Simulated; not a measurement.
## BH, settings compared

The command:

```bash
dft run input.yaml --threads 1 --pin off --max-ram 2560MiB --backend cpu --events-out ev --progress --plain --runs-dir out
```

The input file (plane waves):

```yaml
crystal:
  lattice:
    - [3.202229, 0.0, 0.0]
    - [-1.601114, 2.773214, 0.0]
    - [0.0, 0.0, 4.514892]
  atoms:
    - { symbol: B, position: [0.3333, 0.6667, 0.075] }
    - { symbol: B, position: [0.6667, 0.3333, 0.925] }
    - { symbol: H, position: [0.3333, 0.6667, 0.337963] }
    - { symbol: H, position: [0.6667, 0.3333, 0.662037] }
  symmetry: { tolerance: 0.0003 }
kpoints:
  mp_grid: { grid: [6, 6, 4], shift: [0, 0, 0] }
magnetization:
  spin_polarized: false
scf:
  occupations: { method: fermi_dirac }
hamiltonian:
  pseudopotentials: { kind: paw }
  xc: r2scan
basis:
  ecutwfc: 500
output:
  forces: true
  stress: true
  eigenvalues: true
```

Origin of the cell: a known structure type with other elements, at an estimated volume, so it need not be a known compound.

The smearing width isn't typed, so it takes its default of 0.1 eV.

Output of this run (shortened):

```
Warning: the atoms were moved onto the symmetric positions of the space group found under crystal.symmetry.tolerance 3.0e-4 (fractional; no operation is sought that the atoms, as they stand i […]
Pseudopotentials: kind: paw
Pseudopotential: B, paw, valence charge 3, recommended cutoff 500 eV (meta_gga), B.paw
Pseudopotential: H, paw, valence charge 1, recommended cutoff 500 eV (meta_gga), H.paw
Functional definition: r2SCAN
  exchange = r2scan_x(k0 = k0, k1 = k1, a1 = a1)
  correlation = r2scan_c
Crystal: 4 atoms, lattice volume = 40.094 Å³
Basis set: ecut = 500 eV, 1031 PW (Γ), exchange–correlation on 96×96×144 points (64 copies of the dense FFT grid, shifted against one another)
Bands: 8, of which v1, the nominal top of the filled ones, is band 4 counted from 1 (3 counted from 0)
Symmetry: 12 space group operations
[… 7 lines left out …]
Initial density: superposition of atomic densities (neutral atoms: chi_scale 0, normalization atom), corrected by the library's trained network
Functional: x = r2scan, c = r2scan; τ floored in thin density (d = 2e-4 eV/Å³)
SCF iter   1: F=—  HF=-341.785811 eV  Δρ=1.23e-2  dr2=5.02e-2  dr2_τ=1.23e-1
SCF iter   2: F=—  HF=-341.749862 eV  Δρ=4.09e-3  dr2=8.38e-3  dr2_τ=1.33e-4  defer=3
SCF iter   3: F=—  HF=-341.748979 eV  Δρ=2.20e-3  dr2=2.58e-3  dr2_τ=3.04e-5  defer=3
SCF iter   4: F=—  HF=-341.748589 eV  Δρ=6.98e-4  dr2=2.40e-4  dr2_τ=3.92e-6  defer=3
SCF iter   5: F=—  HF=-341.748574 eV  Δρ=1.33e-4  dr2=8.41e-6  dr2_τ=9.84e-8  defer=3
SCF iter   6: F=—  HF=-341.748572 eV  Δρ=1.84e-5  dr2=1.18e-7  dr2_τ=1.43e-9  defer=3
SCF iter   7: F=-341.748573 eV  HF=-341.748573 eV  Δρ=1.11e-6  dr2=6.21e-10  dr2_τ=1.64e-11
SCF 1 converged in 7 iterations: F = -341.748573 eV  dr2 = 6.21e-10
SCF converged after 7 iterations
Free energy (F): -341.748573 eV
Harris-Foulkes:  -341.748573 eV  (|F-HF|=2.43e-10)
Internal energy: -341.684230 eV  (E = F + TS)
E sigma→0 (E₀):  -341.716401 eV
Entropy (-TS):   -0.064342 eV (-16.086 meV/atom)
Fermi energy:    -0.620161 eV
--- Per-component energies (eV) ---
  E_band       = -33.907016
  E_kinetic    = 111.098287
  E_local      = -144.374379  (includes V_loc(G=0)·N_el)
  E_nonlocal   = 27.875642
  E_hartree    = 36.717467
  E_xc         = -75.359757
  E_vxc        = -100.152747  (∫ρ·V_xc dr)
  E_paw        = -160.957046  (= ΣΔE_a)
  E_vpaw       = -6.843904  (= ΣTr[D̂ρ^β])
  E_aug_tail   = -0.000955  (compensation charges beyond the density's cutoff)
  E_vtau       = 5.056264  (kinetic-family band-sum trace: ∫τ·v_τ [+ j·A + Jᵃ·Aᵃ] dr)
  E_ewald      = -136.646604
  E_core_change = -0.036884  (= ΣΔE_core)
  E_smearing   = -0.064342  (= −TS)
  Σ components = -341.748573   (vs F -341.748573, Δ=0.00e0)
--- Forces (eV/Å), atoms counted from 1 ---
  atom   1  B     -0.000000    -0.000000     1.072939
  atom   2  B      0.000000     0.000000    -1.072939
  atom   3  H     -0.000000     0.000000     0.454405
  atom   4  H      0.000000    -0.000000    -0.454405
  max |Σ_I F_I| component: 5.55e-17 eV/Å
--- Stress (GPa, compression-positive) ---
      -20.262297       0.000000      -0.000000
       -0.000000     -20.262297       0.000000
       -0.000000       0.000000       8.816839
  P = ⅓ Tr σ = -10.5693 GPa (-105.693 kbar)
```

The same input was run again with these changes:

1. `scf.occupations.method` fermi_dirac → methfessel_paxton; `scf.occupations.width` default → 0.025
2. `basis.ecutwfc` 500 → "350 eV"; `kpoints.mp_grid.grid` [6, 6, 4] → [9, 9, 6]
3. `scf.eigensolver.kind` default → davidson
4. `crystal.atoms[0].symbol` B → b; `scf.max_iter` default → 100

| run | end | SCF iterations | P (GPa) | max force component (eV/Å) | gap on mesh (eV) | moment (μB) | ΔE(σ→0) (meV/atom) |
| --- | --- | --- | --- | --- | --- | --- | --- |
| base | converged | 7 | -10.57 | 1.073 | none | – | 0 |
| 1 | converged | 8 | -10.33 | 1.366 | none | – | 3.65 |
| 2 | converged | 6 | -10.40 | 1.413 | none | – | -0.45 |
| 3 | converged | 7 | -10.57 | 1.073 | none | – | 0.00 |
| 4 | input refused | 0 | – | – | – | – | – |

Energies are compared only where functional, datasets, charge and starting cell are the same.

Not properties of the system: run 2 (too coarse or loose: `basis.ecutwfc` = "350 eV").

Caveats of the base run: the k mesh is coarse if the cell is a metal.

Run 2: the cutoff lies below the datasets' advice.

The base run ran for 1.1 s on 1 thread of Intel(R) Xeon(R) 6975P-C (Granite Rapids), on a shared host, peak memory 0.42 GiB, from the program's own first density.
